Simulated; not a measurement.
# WO3 under strain: Field gradients at the nuclei

The cell is a structure deposited in the COD, relaxed with PBE at fixed cell and then changed (z stretched by 2 %, ions relaxed).

```
W O
1.0
     5.55800    0.00000    0.00000
     0.00000    5.55800    0.00000
     0.00000    0.00000    3.81990
W O
2 6
Direct
  0.50000 0.00000 0.96950
  0.00000 0.50000 0.03050
  0.50000 0.00000 0.49828
  0.00000 0.50000 0.50172
  0.25000 0.75000 0.00000
  0.75000 0.75000 0.00000
  0.75000 0.25000 0.00000
  0.25000 0.25000 0.00000
```

Atom numbers follow the list; atoms alike are taken as one site, whose name carries the number of the first.

Computed with an electronic-structure code: DFT, PBE, plane waves and PAW, scalar-relativistic, 420 eV cutoff, Γ-centred 6×6×8 k-points, Fermi–Dirac smearing 0.02 eV.

Conventions: |V_zz| ≥ |V_yy| ≥ |V_xx|, η = (V_xx − V_yy)/V_zz, C_Q = eQV_zz/h.

O-17: I = 5/2, Q = -25.58 mb. Nuclear quadrupole moments: year-2017 set (Pyykkö).

```json
{"site": "W", "atoms (order as listed)": "1, 2", "first shell": "6 O at 1.80–2.02 Å", "V_zz (10²¹ V/m²)": "-15.00", "η": "0.00", "C_Q (MHz)": "–"}
{"site": "O3", "atoms (order as listed)": "3, 4", "first shell": "2 W at 1.80–2.02 Å, angle 180°", "V_zz (10²¹ V/m²)": "2.09", "η": "0.00", "C_Q (MHz)": "-1.29"}
{"site": "O5", "atoms (order as listed)": "5, 6, 7, 8", "first shell": "2 W at 1.97 Å, angle 180°", "V_zz (10²¹ V/m²)": "5.14", "η": "0.29", "C_Q (MHz)": "-3.18"}
```

An axis of threefold or higher order runs through W and O3, so V_zz lies along it and η is zero. At O5 V_zz points along the line of its two bonds (within 7°).

W has no stable isotope with a ground-state quadrupole moment in the table, so no C_Q is given.

Without spin–orbit coupling the gradients at and beside W can be off by some per cent, at some sites by more. With a gap of 0.5 eV on this mesh, the gradients can still move by some per cent as the k-mesh gets denser. At this changed cell the PBE pressure is -9 GPa. The database positions were far from equilibrium, so the relaxed structure may not be the compound's real one.

The relaxation (7 steps) took 37 s of wall time (37 s of CPU time) and 0.59 GiB at its peak, on 1 thread of Intel Xeon 6975P-C (Granite Rapids) (x86_64; 16 cores open to the job, memory cap 3.0 GiB, no GPU), a shared host with a load of 0.1 a core.
